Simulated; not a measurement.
**ZnF2 (Fd-3m) at 2 levels of theory**

One geometry, relaxed with PBE; plane waves with PAW potentials, scalar-relativistic. No spin polarisation. Gaps are the least over mesh and band path; pressure is positive in compression.

Space group Fd-3m:1 (No. 227). a = 8.856 Å, b = 8.856 Å, c = 8.856 Å, α = 90.00°, β = 90.00°, γ = 90.00°
```
atom  site  symmetry       x       y       z
  Zn    8a      -43m  0.2500  0.2500  0.2500
   F   16c      .-3m  0.1250  0.1250  0.1250
```

```csv
level,cutoff (eV),k mesh,gap (eV),pressure (GPa)
PBE,420,6×6×6,4.31,0.0
```

Task: What comes out on the same cell with PBEsol?

Result:
| level | cutoff (eV) | k mesh | gap (eV) | pressure (GPa) |
| --- | --- | --- | --- | --- |
| PBEsol | 420 | 6×6×6 | 4.31 | -1.6 |

The cell was found from a structure generator's guess, not taken from experiment.

Timing: 3 of the runs behind this (inputs of 6 atoms) needed 25 to 78 s of wall time each, on one thread of Arm Neoverse V1. The hosts were shared, so the times are rough. The program was a development build.
